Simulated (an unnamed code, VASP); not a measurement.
# Co26W (twin(10-12) boundary in hcp Co with W (substitutional)): VASP beside the unnamed code, part 2 of 2

Aim: how closely do two programs agree when they are given the same cell, functional and k mesh? The structure shown is the start of the unnamed-code relaxation below; VASP solves that cell, so the two are compared at the walk's first step.

VASP 6.6.1 and the unnamed code.

So far: Set-up; the unnamed code: relaxation, PBE.

## (3) VASP: single point, PBE, start cell

Level of this step: PBE, spin-polarised from a ferromagnetic start; plane waves and PAW (Co, W) (VASP).

The same cell, functional, mesh and smearing now go to VASP, with its own data sets.

Lines of VASP's logs that name or quote its potential files are left out.

INCAR

```
SYSTEM = Co26W
PREC = Accurate
ENCUT = 520
EDIFF = 1E-06
NELM = 200
ISMEAR = -1
SIGMA = 0.1
LREAL = .FALSE.
ALGO = Normal
GGA = PE
NBANDS = 165
ISPIN = 2
MAGMOM = 1.88 1.83 1.78 1.71 1.67 1.71 1.67 1.59 1.48 1.35 1.46 1.46 1.35 1.48 1.59 1.67 1.69 1.68 1.66 1.66 1.69 1.66 1.71 1.76 1.78 1.82 -0.16
LASPH = .TRUE.
LMAXMIX = 4
LORBIT = 11
LWAVE = .FALSE.
LCHARG = .FALSE.
ISIF = 2
GGA_COMPAT = .FALSE.
KPAR = 4
```

POSCAR

```
Co26W
1.0
    5.9626723849      0.0000000000      0.0000000000
    0.0000000000      2.5054000000      0.0000000000
    0.0000000000      0.0000000000     31.0405846678
Co W
26 1
Direct
    0.0741387370      0.4166667997      0.1610794401
    0.3975869957      0.9166667997      0.1930385353
    0.8093111089      0.9166667997      0.2090180990
    0.1327592645      0.4166667997      0.2409771942
    0.5444832099      0.4166667997      0.2569567579
    0.8679314686      0.9166667997      0.2889158531
    0.2796554787      0.9166667997      0.3048954168
    0.6031037374      0.4166667997      0.3368545120
    0.0148277474      0.4166667997      0.3528340435
    0.3382758384      0.9166667997      0.3847931709
    0.7499999516      0.9166667997      0.4007727024
    0.7499999516      0.9166667997      0.4711341025
    0.3382758384      0.9166667997      0.4871136340
    0.0148277474      0.4166667997      0.5190727614
    0.6031037374      0.4166667997      0.5350522929
    0.2796554787      0.9166667997      0.5670113881
    0.8679314686      0.9166667997      0.5829909518
    0.5444832099      0.4166667997      0.6149500470
    0.1327592645      0.4166667997      0.6309296107
    0.8093111089      0.9166667997      0.6628887059
    0.3975869957      0.9166667997      0.6788682696
    0.0741387370      0.4166667997      0.7108273648
    0.6624147270      0.4166667997      0.7268069285
    0.3389666360      0.9166667997      0.7587660236
    0.9272424583      0.9166667997      0.7747455551
    0.6037943673      0.4166667997      0.8067046825
    0.0734481071      0.4166667997      0.4327317975
```

KPOINTS

```
Automatic mesh
0
Gamma
4 9 1
0 0 0
```

The projector-augmented-wave data sets are Co and W (PBE family, release 64).

Run with:

```sh
mpirun -np 4 vasp_std
```

Numbers of over 12 decimals in the logs are rounded to 6 here.

Log:

```text
[banner, memory and clock lines left out]
running    4 mpi-ranks, on    1 nodes
 distrk:  each k-point on    1 cores,    4 groups
 distr:  one band on    1 cores,    1 groups

 POSCAR found type information on POSCAR CoW
 POSCAR found :  2 types and      27 ions
|                                                                             |
|               ----> ADVICE to this user running VASP <----                  |
|                                                                             |
|     You have a (more or less) 'large supercell' and for larger cells it     |
|     might be more efficient to use real-space projection operators.         |
|     Therefore, try LREAL= Auto in the INCAR file.                           |
|     Mind: For very accurate calculation, you might also keep the            |
|     reciprocal projection scheme (i.e. LREAL=.FALSE.).                      |
|                                                                             |

 LDA part: xc-table for (Slater+PW92), standard interpolation
 POSCAR, INCAR and KPOINTS ok, starting setup
 FFT: planning ... GRIDC
 FFT: planning ... GRID_SOFT
 FFT: planning ... GRID
 WAVECAR not read
 entering main loop
       N       E                     dE             d eps       ncg     rms          rms(c)
DAV:   1     0.203485088515E+04    0.20349E+04   -0.10277E+05  9948   0.177E+03
DAV:   2     0.181604916655E+02   -0.20167E+04   -0.19121E+04  9900   0.381E+02
DAV:   3    -0.203163925519E+03   -0.22132E+03   -0.18090E+03 10143   0.166E+02
DAV:   4    -0.218341959967E+03   -0.15178E+02   -0.13989E+02 12190   0.413E+01
DAV:   5    -0.218906890498E+03   -0.56493E+00   -0.55668E+00 12182   0.721E+00    0.578E+01
DAV:   6    -0.662186286058E+03   -0.44328E+03   -0.88981E+02 18790   0.352E+02    0.216E+02
DAV:   7    -0.269378351777E+03    0.39281E+03   -0.11200E+03 16575   0.119E+02    0.110E+02
DAV:   8    -0.584215737696E+03   -0.31484E+03   -0.66214E+02 16752   0.259E+02    0.196E+02
DAV:   9    -0.294489074599E+03    0.28973E+03   -0.51457E+02 14548   0.906E+01    0.107E+02
DAV:  10    -0.316014096398E+03   -0.21525E+02   -0.19578E+02 13894   0.124E+02    0.117E+02
DAV:  11    -0.272619608651E+03    0.43394E+02   -0.15319E+02 14160   0.107E+02    0.111E+02
DAV:  12    -0.222912160043E+03    0.49707E+02   -0.85704E+01 13115   0.683E+01    0.797E+01
DAV:  13    -0.199029251126E+03    0.23883E+02   -0.53329E+01 13352   0.931E+01    0.665E+01
DAV:  14    -0.205598016079E+03   -0.65688E+01   -0.49293E+01 12151   0.867E+01    0.718E+01
[...]
DAV:  79    -0.189247112163E+03   -0.66052E-04   -0.24059E-06  7123   0.789E-03    0.475E-03
DAV:  80    -0.189247158639E+03   -0.46476E-04   -0.18305E-06  6922   0.678E-03    0.301E-03
DAV:  81    -0.189247193577E+03   -0.34938E-04   -0.16462E-06  6816   0.555E-03    0.400E-03
DAV:  82    -0.189247209397E+03   -0.15820E-04   -0.71427E-07  6421   0.378E-03    0.393E-03
DAV:  83    -0.189247217428E+03   -0.80305E-05   -0.34649E-07  6122   0.290E-03    0.337E-03
DAV:  84    -0.189247221410E+03   -0.39821E-05   -0.16444E-07  5979   0.229E-03    0.297E-03
DAV:  85    -0.189247228169E+03   -0.67586E-05   -0.41471E-07  6262   0.194E-03    0.247E-03
DAV:  86    -0.189247227935E+03    0.23388E-06   -0.18177E-07  5808   0.279E-03
   1 F= -.18924723E+03 E0= -.18873576E+03  d E =-.102293E+01  mag=    40.7144
```

From OUTCAR (step 3):

```text
ion  position               nearest neighbor table
   1  0.074  0.417  0.161-   4 2.50   2 2.50   2 2.50   3 2.51   3 2.51
   2  0.398  0.917  0.193-   5 2.50   5 2.50   3 2.50   1 2.50   1 2.50   4 2.51   4 2.51
   3  0.809  0.917  0.209-   6 2.50   4 2.50   4 2.50   2 2.50   1 2.51   1 2.51   5 2.51   5 2.51

  LATTYP: Found a simple orthorhombic cell.
 ALAT       =     2.5054000000
 B/A-ratio  =     2.3799283088
 C/A-ratio  =    12.3894726063

 Subroutine GETGRP returns: Found  2 space group operations
 (whereof  1 operations were pure point group operations)

The static configuration has the point symmetry C_1 .
 The point group associated with its full space group is C_1h.

 Found     15 irreducible k-points:

   k-points           NKPTS =     15   k-points in BZ     NKDIM =     15   number of bands    NBANDS=    165

   dimension x,y,z NGX =    48 NGY =   20 NGZ =  240
   dimension x,y,z NGXF=    96 NGYF=   40 NGZF=  480

   ENCUT  =  520.0 eV  38.22 Ry    6.18 a.u.  11.09  4.66 57.71*2*pi/ulx,y,z

   NELECT =     240.0000    total number of electrons

 k-points in reciprocal lattice and weights: Automatic mesh
   0.00000000  0.00000000  0.00000000       0.028
   0.25000000  0.00000000  0.00000000       0.056
   0.50000000  0.00000000  0.00000000       0.028
   0.00000000  0.11111111  0.00000000       0.056
   0.25000000  0.11111111  0.00000000       0.111
   0.50000000  0.11111111  0.00000000       0.056
   0.00000000  0.22222222  0.00000000       0.056
   0.25000000  0.22222222  0.00000000       0.111
   0.50000000  0.22222222  0.00000000       0.056
[...]
0.25000000  0.44444444  0.00000000       0.111
   0.50000000  0.44444444  0.00000000       0.056

 average (electrostatic) potential at core
       1 -83.4509       2 -83.5382       3 -83.5696       4 -83.5868       5 -83.5609
       6 -83.5782       7 -83.5771       8 -83.5417       9 -83.5337      10 -83.4690
      11 -83.5444      12 -83.5624      13 -83.4815      14 -83.5308      15 -83.5285
      16 -83.5599      17 -83.5674      18 -83.5429      19 -83.5420      20 -83.5566
      21 -83.5604      22 -83.5584      23 -83.5894      24 -83.5667      25 -83.5374
      26 -83.4495      27 -40.3905

 E-fermi :   5.0049

 spin component 1
 k-point     1 :       0.0000    0.0000    0.0000
  band No.  band energies     occupation
    ...
    145       4.5785      0.98613
    146       4.7460      0.93019
    147       4.8859      0.76689
    148       4.9204      0.69967
    149       4.9967      0.52062
    150       5.0795      0.32186
    151       5.2510      0.07867
    152       5.4385      0.01293
    153       5.5499      0.00428
    154       5.9564      0.00007
    ...

 k-point     2 :       0.2500    0.0000    0.0000
  band No.  band energies     occupation
    ...
    143       4.3473      0.99861
    144       4.3508      0.99856
    145       4.4079      0.99745
    146       4.5662      0.98772
    147       4.9335      0.67144
    148       5.1624      0.17156
    149       5.2729      0.06419
    150       5.4450      0.01212
    151       5.6702      0.00129
    152       5.8438      0.00023
    ...

 k-point     3 :       0.5000    0.0000    0.0000
  band No.  band energies     occupation
    ...
    143       4.3136      0.99901
    144       4.3376      0.99874
    145       4.4106      0.99738
    146       4.4720      0.99518
    147       4.6886      0.95942
    148       5.0476      0.39497
    149       5.1740      0.15569
    150       5.5143      0.00610
    151       5.5534      0.00413
    152       5.9763      0.00006
    ...

 k-point     4 :       0.0000    0.1111    0.0000
  band No.  band energies     occupation
    ...
    141       4.6215      0.97884
    142       4.6394      0.97481
    143       4.7453      0.93062
    144       4.8024      0.88346
    145       4.9155      0.70981
    146       5.0578      0.37085
    147       5.1985      0.12616
    148       5.3153      0.04295
    149       5.4734      0.00915
    150       5.5698      0.00351
    ...

 k-point     5 :       0.2500    0.1111    0.0000
  band No.  band energies     occupation
    ...
    141       4.3592      0.99843
    142       4.4013      0.99762
    143       4.4931      0.99405
    144       4.6994      0.95503
    145       4.9183      0.70393
    146       5.1179      0.24433
    147       5.3085      0.04584
    148       5.5157      0.00602
    149       5.7328      0.00069
    150       5.9576      0.00007
    ...

 k-point     6 :       0.5000    0.1111    0.0000
  band No.  band energies     occupation
    ...
    142       4.3210      0.99893
    143       4.4126      0.99733
    144       4.6863      0.96034
    145       4.7624      0.91877
    146       4.9029      0.73501
    147       5.2293      0.09591
    148       5.5454      0.00447
    149       5.6686      0.00131
    150       5.9427      0.00008
    151       6.1826      0.00001
    ...

  Total      -12.1117913     -8.1217471     -9.1586747      0.0000000      0.0000000     -0.1118540
  in kB      -41.8476475    -28.0615807    -31.6442862      0.0000000      0.0000000     -0.3864686
  external PRESSURE =     -33.8511715 kB  Pullay stress =       0.0000000 kB

  energy-cutoff  :      520.00
  volume of cell :      463.71
      direct lattice vectors                 reciprocal lattice vectors
     5.962672385  0.000000000  0.000000000     0.167710036  0.000000000  0.000000000
     0.000000000  2.505400000  0.000000000     0.000000000  0.399137862  0.000000000
     0.000000000  0.000000000 31.040584668     0.000000000  0.000000000  0.032215888

 POSITION                                       TOTAL-FORCE (eV/Angst)
 -----------------------------------------------------------------------------------
      0.44206      1.04392      5.00000         0.163698      0.000000      0.997769
      2.37068      2.29662      5.99203        -0.120719      0.000000      0.187171
      4.82566      2.29662      6.48804         0.090388      0.000000     -0.230004
      0.79160      1.04392      7.48007        -0.032650      0.000000     -0.328581
      3.24657      1.04392      7.97609         0.041176      0.000000     -0.024720
      5.17519      2.29662      8.96812        -0.119710      0.000000     -0.146744
      1.66749      2.29662      9.46413         0.132612      0.000000      0.113626
      3.59611      1.04392     10.45616        -0.039984      0.000000     -0.122199
      0.08841      1.04392     10.95218         0.057930      0.000000     -0.313353
      2.01703      2.29662     11.94421         0.619536      0.000000     -0.373092
      4.47200      2.29662     12.44022        -1.202856      0.000000     -1.543357
      4.47200      2.29662     14.62428        -0.859234      0.000000      1.478317
      2.01703      2.29662     15.12029         0.185475      0.000000     -0.120277
      0.08841      1.04392     16.11232         0.034058      0.000000     -0.055041
      3.59611      1.04392     16.60834        -0.086030      0.000000      0.038533
      1.66749      2.29662     17.60036         0.100676      0.000000     -0.136323
      5.17519      2.29662     18.09638        -0.019866      0.000000      0.005282
      3.24657      1.04392     19.08841        -0.005229      0.000000     -0.037148
      0.79160      1.04392     19.58442        -0.018612      0.000000      0.004320
      4.82566      2.29662     20.57645         0.041820      0.000000     -0.026634
      2.37068      2.29662     21.07247        -0.038320      0.000000      0.104722
      0.44206      1.04392     22.06450         0.017069      0.000000      0.055378
      3.94976      1.04392     22.56051        -0.012458      0.000000      0.320526
      2.02115      2.29662     23.55254         0.079352      0.000000      0.233660
      5.52884      2.29662     24.04855        -0.118291      0.000000     -0.197954
      3.60023      1.04392     25.04058         0.163027      0.000000     -0.990542
      0.43795      1.04392     13.43225         0.947146      0.000000      1.106666
 -----------------------------------------------------------------------------------
    total drift:                                0.000430      0.000806     -0.001422

  FREE ENERGIE OF THE ION-ELECTRON SYSTEM (eV)
  ---------------------------------------------------
  free  energy   TOTEN  =      -189.2472279348 eV

  energy  without entropy=     -188.2242990414  energy(sigma->0) =     -188.73576349

 total charge
# of ion       s       p       d       tot
------------------------------------------
    1        0.465   0.290   7.232   7.988
    2        0.461   0.387   7.220   8.067
    3        0.468   0.432   7.220   8.120
    4        0.474   0.494   7.255   8.222
    5        0.480   0.497   7.252   8.229
    6        0.478   0.498   7.248   8.224
    7        0.476   0.502   7.246   8.224
    8        0.484   0.497   7.251   8.232
    9        0.484   0.522   7.295   8.300
   10        0.496   0.485   7.300   8.280
   11        0.517   0.525   7.332   8.374
   12        0.506   0.504   7.302   8.312
   13        0.479   0.458   7.261   8.198
   14        0.474   0.502   7.265   8.241
   15        0.483   0.497   7.253   8.233
   16        0.477   0.500   7.248   8.224
   17        0.478   0.500   7.247   8.225
   18        0.478   0.499   7.250   8.228
   19        0.478   0.500   7.250   8.228
   20        0.478   0.500   7.249   8.227
   21        0.477   0.498   7.251   8.227
   22        0.480   0.497   7.252   8.229
   23        0.473   0.494   7.255   8.222
   24        0.468   0.431   7.221   8.120
   25        0.461   0.386   7.220   8.067
   26        0.465   0.290   7.232   7.987
   27        0.772   0.721   4.314   5.807
--------------------------------------------------
tot         13.207  12.906 192.921 219.034

 magnetization (x)
# of ion       s       p       d       tot
------------------------------------------
    1       -0.002  -0.022   1.863   1.838
    2       -0.008  -0.038   1.827   1.780
    3       -0.012  -0.046   1.787   1.730
    4       -0.015  -0.053   1.723   1.655
    5       -0.014  -0.050   1.683   1.619
    6       -0.013  -0.052   1.725   1.660
    7       -0.014  -0.048   1.691   1.629
    8       -0.011  -0.047   1.614   1.557
    9       -0.011  -0.043   1.428   1.374
   10       -0.001  -0.035   1.218   1.182
   11       -0.003  -0.026   1.246   1.217
   12       -0.003  -0.025   1.411   1.382
   13       -0.002  -0.033   1.423   1.388
   14       -0.012  -0.043   1.579   1.523
   15       -0.011  -0.049   1.620   1.560
   16       -0.015  -0.050   1.689   1.624
   17       -0.014  -0.053   1.710   1.643
   18       -0.015  -0.054   1.699   1.630
   19       -0.015  -0.053   1.684   1.616
   20       -0.014  -0.054   1.692   1.624
   21       -0.015  -0.053   1.704   1.636
   22       -0.015  -0.051   1.676   1.610
   23       -0.015  -0.053   1.725   1.656
   24       -0.012  -0.046   1.784   1.726
   25       -0.008  -0.039   1.824   1.777
   26       -0.002  -0.022   1.860   1.837
   27       -0.019  -0.048  -0.214  -0.281
--------------------------------------------------
tot         -0.291  -1.187  42.672  41.194

[... 6 further parts left out ...]
```

The data set W keeps the semicore shell frozen, which is cheaper and a little less accurate.

## (4) Comparison

Known differences besides the potentials themselves: VASP starts from the moments at which the unnamed code ended; the data sets hold 456 valence electrons in the unnamed code (on its PAW soft_1 files) and 240 in VASP; the cutoff is 420 eV in the unnamed code and 520 eV in VASP. Total energies have different zeros and are not compared.

Forces on 7 of the 27 atoms, those with the largest forces and the largest differences (eV/Å; atoms numbered as in POSCAR):

```
atom        unnamed x, y, z           VASP x, y, z
 Co1    0.164, 0.000, 0.988    0.164, 0.000, 0.998
 Co9   0.057, 0.000, -0.343   0.058, 0.000, -0.313
Co10   0.655, 0.000, -0.396   0.620, 0.000, -0.373
Co11  -1.247, 0.000, -1.587  -1.203, 0.000, -1.543
Co12   -0.893, 0.000, 1.514   -0.859, 0.000, 1.478
Co26   0.163, 0.000, -0.979   0.163, 0.000, -0.991
 W27    0.979, 0.000, 1.160    0.947, 0.000, 1.107
```

The forces differ by 14 meV/Å r.m.s., which is 3.7 % of the r.m.s. force of 0.387 eV/Å (both taken over all components). Moments aren't recorded for both runs of this pair, so they may hold unlike magnetic states.

## (5) Outcome

- r.m.s. force difference (single point, PBE, start cell): 3.7 % of the r.m.s. force

**Reading.** The r.m.s. force difference is 3.7 % of the r.m.s. force (single point, PBE, start cell), beyond the 3 % picked in this series as the mark of a large difference. The data sets hold unlike numbers of valence electrons (456 in the unnamed code and 240 in VASP), so part of the differences may come from the potentials. What causes the difference of the single point, PBE, start cell pair stays open here. How closely two codes agree says nothing of how well the functional describes the real material.

[Lines on the potential files, build, host, timing and source positions are cut from VASP's logs without a mark.]

[Logs are printed without paths, hosts, clocks, repeated set-up lines and the standing remarks that a program may print on its own settings, such as how far it seeks lower states.]

[Hosts, paths, dates, database ids (printed as entryN), source tags and the programs' standing remarks are cut or masked in the printed files.]

[VASP runs that did not converge can be left out without a line of their own.]
